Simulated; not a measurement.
## 4 guesses for Ta₂Ga₃ and where they end

Theory: DFT PBE, scalar-relativistic, plane waves, PAW. All cells share a 420 eV cutoff and Γ-centred k meshes spaced at most about 0.3 Å⁻¹ (about 0.25 or finer for metals, 2π included). No spin polarisation in the final relaxations.

Each guess was relaxed in cell and atoms at zero pressure, within the symmetry of its start. Temperature and zero-point effects are left out. Coordination counts all near atoms (those within 1.25 times the shortest distance at each site; a plus sign parts nearer from farther groups; a slash parts the counts of unlike sites).

```
guess    made from  start group  V start (Å³/atom)  end group  V end (Å³/atom)  coordination at the end  gap on mesh (eV)  E over the lowest end (meV/atom)
    1  random cell       P4/mmm               20.3     P4/mmm             18.8        Ta 9+4, Ga 6/10+4                 0                                 0
    2   Mg3P2 type        Pn-3m               20.3      Pn-3m             22.5             Ta 6, Ga 4+4                 0                               862
    3  random cell        Pm-3m               18.2      Pm-3m             22.8          Ta 6/12+8, Ga 2                 0                              1185
    4  random cell       I4/mmm               20.9          ?                ?                        ?                 ?                                 ?
```

Guess 4 as it starts:

```xyz
5
Lattice="-2.7842 2.7842 3.3684 2.7842 -2.7842 3.3684 2.7842 2.7842 -3.3684" Properties=species:S:1:pos:R:3 pbc="T T T"
Ta    0.0000    2.7842    1.6842
Ta    2.7842    0.0000    1.6842
Ga    0.0000    0.0000    2.0107
Ga    0.0000    0.0000    4.7262
Ga    0.0000    0.0000    0.0000
```

Question: Predict the end of this guess and its energy over the lowest end.

Answer: It ends in space group I4/mmm (No. 139), with a = 5.008 Å, c = 7.570 Å, 19.0 Å³/atom and no gap. It lies 0.49 eV/atom over the lowest end, above guess 1 and below guess 2. Counting all near atoms, this end has Ta 4+4, Ga 6/2+8 and the lowest (guess 1) has Ta 9+4, Ga 6/10+4.

```cif
data_structure
_symmetry_space_group_name_H-M 'I4/mmm'
_symmetry_Int_Tables_number 139
_cell_length_a 5.0081
_cell_length_b 5.0081
_cell_length_c 7.5701
_cell_angle_alpha 90.000
_cell_angle_beta 90.000
_cell_angle_gamma 90.000
_cell_volume 189.87
loop_
_atom_site_label
_atom_site_type_symbol
_atom_site_symmetry_multiplicity
_atom_site_Wyckoff_symbol
_atom_site_fract_x
_atom_site_fract_y
_atom_site_fract_z
_atom_site_occupancy
Ta1 Ta 4 d 0.00000 0.50000 0.25000 1
Ga1 Ga 4 e 0.00000 0.00000 0.33737 1
Ga2 Ga 2 a 0.00000 0.00000 0.00000 1
```

The zero of energy is the elements' standard structures at the same level; no fitted shifts are applied.

Question: Is the lowest end bound against the elements?

Answer: No: its formation energy is +0.08 eV/atom. The separate elements lie lower, so it is unstable against them.

Spin–orbit coupling, which can matter for Ta, is left out. A magnetic state wasn't ruled out in cells without spin, among them Pm-3m. Cells relaxed within their symmetry can be saddle points. A lower structure may well exist outside this small set. Some candidate types were left out of the draw beforehand, so a known form may be missing.

Time and hardware: 4 of the runs behind this (PBE cell relaxation; inputs of 5 to 10 atoms) needed 17 s to 2 min of wall time each, on one thread of Arm Neoverse V2. Launch command: `dft run input.yaml --threads 1 --pin off --max-ram 2560MiB --backend cpu --events-out ev --progress --plain --runs-dir out`. The hosts were shared, so the times are rough. The program was a development build.
